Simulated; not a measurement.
# LiCl: a single-point run

Aim: a sound single-point run of LiCl. The structure is shown as the input types it. The cell is built on a prototype (h-MgO type) and needn't be the phase found in nature.

Computed with an electronic-structure code (density functional or hybrid calculation with the settings of its input, plane waves (as first typed), unless a step's input says otherwise).

3 further runs of the same task are left out: 3 that didn't finish.

## (1) The starting structure

The structure is hexagonal, space group P6_3/mmc (No. 194). Conventional cell: a = 4.162 Å, b = 4.162 Å, c = 5.233 Å, α = 90.00°, β = 90.00°, γ = 120.00°. Li (site symmetry -6m2) has 5 Cl at 2.40 to 2.62 Å as nearest neighbours. Around Cl (site symmetry -6m2) lie 5 Li at 2.40 to 2.62 Å.

Coordinates:

```cif
data_structure
_symmetry_space_group_name_H-M 'P6_3/mmc'
_symmetry_Int_Tables_number 194
_cell_length_a 4.1619
_cell_length_b 4.1619
_cell_length_c 5.2325
_cell_angle_alpha 90.000
_cell_angle_beta 90.000
_cell_angle_gamma 120.000
_cell_volume 78.49
loop_
_atom_site_label
_atom_site_type_symbol
_atom_site_symmetry_multiplicity
_atom_site_Wyckoff_symbol
_atom_site_fract_x
_atom_site_fract_y
_atom_site_fract_z
_atom_site_occupancy
Li1 Li 2 c 0.33333 0.66667 0.25000 1
Cl1 Cl 2 d 0.66667 0.33333 0.25000 1
```

## (2) The run

input.yaml reads:

```yaml
crystal:
  lattice:
    - [4.161873606, 0.0, 0.0]
    - [-2.080936803, 3.6042882701, 0.0]
    - [0.0, 0.0, 5.2325458168]
  atoms:
    - { symbol: Li, position: [0.3333333333, 0.6666666667, 0.25] }
    - { symbol: Li, position: [0.6666666667, 0.3333333333, 0.75] }
    - { symbol: Cl, position: [0.6666666667, 0.3333333333, 0.25] }
    - { symbol: Cl, position: [0.3333333333, 0.6666666667, 0.75] }
kpoints:
  mp_grid: { grid: [6, 6, 4] }
hamiltonian:
  xc: pbe
scf:
  occupations: { method: fixed }
  n_extra_bands: 5
  max_iter: 53
output:
  forces: true
  stress: true
  eigenvalues: true
basis:
  ecutwfc: 120
```

On the command line:

```
$ dft run input.yaml --threads 4 --pin off --max-ram 3686MiB --backend cpu --events-out ev --progress --plain --runs-dir out
```

What happens when this is run?

This run ends as converged, with warnings (cutoff below recommended). Its log warns: «basis.ecutwfc = 120 eV is below the records' recommended 420 eV ...»

In the input, basis.ecutwfc is 120. The basis cutoff is far too low: the plane waves can't represent the orbitals near the cores. The potentials' recommended cutoff is 420 eV.

To check: delete basis.ecutwfc (the default then holds).

Time and hardware: of two timed runs behind this (inputs of 4 atoms), the shorter took 0.59 s of wall time and the longer 1.4 s, on 4 threads (processor not recorded). Of these: PBE single point, 1.4 s. The program was a development build.
